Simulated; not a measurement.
Level of theory: DFT PBE, scalar-relativistic, plane waves, PAW. All cells share a 420 eV cutoff and Γ-centred k meshes spaced at most about 0.3 Å⁻¹ (about 0.25 or finer for metals, 2π included). No spin polarisation in the final relaxations.

Temperature and zero-point effects are left out. All come from trial cells, and lower structures may exist.

Question: Order these relaxed structures of Al3B2Sb by energy, lowest first, with the energy over the lowest of them.
1.

```
CELL_PARAMETERS angstrom
6.14012 0.00000 0.00000
-3.07006 5.31750 0.00000
0.00000 0.00000 2.81119
ATOMIC_POSITIONS crystal
Al 0.50000 0.00000 0.00000
Al 0.00000 0.50000 0.00000
Al 0.50000 0.50000 0.00000
B 0.33333 0.66667 0.50000
B 0.66667 0.33333 0.50000
Sb 0.00000 0.00000 0.50000
```

2.

```
CELL_PARAMETERS angstrom
5.60235 0.00000 0.00000
-2.80118 4.85178 0.00000
0.00000 0.00000 3.23424
ATOMIC_POSITIONS crystal
Al 0.50000 0.00000 0.50000
Al 0.50000 0.50000 0.50000
Al 0.00000 0.50000 0.50000
B 0.33333 0.66667 0.00000
B 0.66667 0.33333 0.00000
Sb 0.00000 0.00000 0.00000
```

3.

```
CELL_PARAMETERS angstrom
4.10373 0.00000 0.00000
0.00000 4.10373 0.00000
0.00000 0.00000 5.68642
ATOMIC_POSITIONS crystal
Al 0.50000 0.00000 0.39683
Al 0.00000 0.50000 0.60317
Al 0.00000 0.00000 0.00000
B 0.50000 0.00000 0.77288
B 0.00000 0.50000 0.22712
Sb 0.50000 0.50000 0.00000
```

4.

```
CELL_PARAMETERS angstrom
6.14500 0.00000 0.00000
-3.07250 5.32172 0.00000
0.00000 0.00000 2.79593
ATOMIC_POSITIONS crystal
Al 0.46915 0.46915 0.00000
Al 0.53085 0.00000 0.00000
Al 0.00000 0.53085 0.00000
B 0.66667 0.33333 0.50000
B 0.33333 0.66667 0.50000
Sb 0.00000 0.00000 0.00000
```

Answer: 4 (0 meV/atom), 1 (104 meV/atom), 2 (139 meV/atom), 3 (410 meV/atom). Forms: 4 P-62m; 1 P6/mmm; 2 P6/mmm; 3 P-4m2. Counting B or Sb atoms around Al (for each partner element, those within 1.25 times its shortest distance or 1.15 times the sum of covalent radii, where it is the nearest in units of that sum or under 1.3; a plus sign parts groups by distance over the sum of covalent radii; a slash parts the counts of unlike sites): cell 4 has Al 5+1; cell 1 has Al 4+4; cell 2 has Al 8; cell 3 has Al 3/8. Cell 4 holds Sb–Sb chains (shortest 2.80 Å); cell 1 holds Sb–Sb chains (shortest 2.81 Å) (bonds between like non-metal atoms; other contacts aren't counted). Even the lowest lies +0.35 eV/atom against the elements.

Spin–orbit coupling, which can matter for Sb, is left out. Cells relaxed within their symmetry can be saddle points; a later kick test found a lower structure for Al3B2Sb P6/mmm. Some types were kept out of the candidates beforehand, so the set may lack a known form.

Run times: 4 of the runs behind this (PBE cell relaxation; inputs of 6 atoms) needed 40 s to 5.1 min of wall time each, on one thread of Intel Xeon at 2.7 GHz. Launch command: `dft run input.yaml --threads 1 --pin off --max-ram 2560MiB --backend cpu --events-out ev --progress --plain --runs-dir out`. The hosts were shared with other jobs. The program was a development build.
